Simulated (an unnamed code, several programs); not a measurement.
In2SbN as one 8-atom ordering (P-4m2) on the zincblende lattice, relaxed with r2SCAN in the unnamed code (plane waves, PAW): space group P-4m2 (No. 115), tetragonal; a = 4.158 Å, c = 10.941 Å in the conventional setting, 23.65 Å³ an atom. Around N lie 4 In at 2.23–2.32 Å; around In lie 4 N at 2.23 Å; around In lie 2 N at 2.32 Å and 2 Sb at 2.77 Å; around Sb lie 4 In at 2.75–2.77 Å; around In lie 4 Sb at 2.75 Å. The cell was then scaled with its shape and fractional coordinates held, which makes it stiffer than a relaxed compression. Computed, not measured; no magnetism was allowed, and whether the structure is a known phase isn't checked.

```tsv
V (Å³/atom)	E (meV/atom)
22.230	22.48
22.940	5.29
23.649	0.00
25.068	17.82
```

(1) Pass a cubic E = c₀ + c₁u + c₂u² + c₃u³, with u = V − 23.472 Å³, through these points.

(2) Where is the minimum, and what bulk modulus follows?

(3) Predict the energy and the pressure at the withheld volume, 24.359 Å³.

Answers

(1) c₀ = 0.31, c₁ = -3.564, c₂ = 10.456, c₃ = -0.8444 (meV and Å³).

(2) dE/du = 0 at u = +0.174, so V₀ = 23.65 Å³. B = V₀ d²E/dV² = 23.65 × (2c₂ + 6c₃u) = 23.65 × 20.029 = 474 meV/Å³, and 1 meV/Å³ is 0.16022 GPa: 76 GPa. A third-order Birch-Murnaghan fit to all five points gives 23.65 Å³ and 75 GPa.

(3) With u = +0.887: E ≈ 4.79 meV and P = −dE/dV ≈ -2.08 GPa. The run gives 4.71 meV and, from its stress, -2.07 GPa.

Time and hardware: 5 of the runs behind this (r2SCAN single point; inputs of 8 atoms) needed 14 to 18 s of wall time each (median 16 s), on 2 threads of Arm Neoverse V2. Launch command: `dft run input.yaml --threads 2 --pin off --max-ram 3686MiB --backend cpu --events-out ev --progress --plain --runs-dir out`. The hosts were shared, and the unnamed code was a development build.
